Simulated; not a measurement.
Computed with an electronic-structure code, not measured. Plane-wave DFT: an element X is put into a periodic supercell of the crystal below and the atoms relax. X is one of the candidates, and is told by the neutral defect's formation energy over the elements (uncorrected), its moments where the run had spin, and its relaxed neighbours, eight at most.

```
cell
1.0
     5.0365    0.0000    0.0000
    -2.5183    4.3618    0.0000
     0.0000    0.0000    3.9718
La Co
1 5
Direct
  0.0000 0.0000 0.0000
  0.3333 0.6667 0.0000
  0.6667 0.3333 0.0000
  0.5000 0.0000 0.5000
  0.5000 0.5000 0.5000
  0.0000 0.5000 0.5000
```

host atoms in supercell: 18
functional: PBE
wave cutoff: 420 eV
k mesh: 3, 3, 3
k shift: 0, 0, 0 mesh steps
gaussian smearing: 0.05 eV
start displacement: 0.03 angstrom
electrons started on: no chosen atoms
candidate elements: Cl, Ti, Fe, Br, Zr, Pb
found formation energy: -0.177 eV
found moment change of cell: -0.53 muB
found absolute moment of cell: 27.12 muB
found largest move from host sites: 0.332 angstrom

| supercell vector | supercell times a (host cell vectors) | supercell times b (host cell vectors) | supercell times c (host cell vectors) |
| --- | --- | --- | --- |
| A | 1 | 1 | -1 |
| B | 0 | -1 | -1 |
| C | -1 | 0 | -1 |

| change element | change kind | change place a (host cell vectors) | change place b (host cell vectors) | change place c (host cell vectors) |
| --- | --- | --- | --- | --- |
| X | on La | 0 | 0 | -2 |

```
found neighbour element  found neighbour distance (angstrom)
                     Co                                2.576
                     Co                                2.576
                     Co                                2.577
                     Co                                2.578
                     Co                                2.578
                     Co                                2.579
                     Co                                 3.19
                     Co                                 3.19
```

Q: Which element is X?

A: Ti.

Caveats: one random start near the defect, so other minima are possible; the supercell is small.

Wall time of the runs: PBE single point (18 atoms), 11 s; PBE cell relaxation (6 atoms), 23 s; PBE relaxation (18 atoms), 2.5 min. They ran on 8 threads of Intel Xeon 6975P-C (Granite Rapids). Launch command: `dft run input.yaml --threads 8 --pin off --max-ram 14336MiB --backend cpu --events-out ev --progress --plain --runs-dir out`. This isn't a like-for-like benchmark. The machines were shared, and the program was a development build.
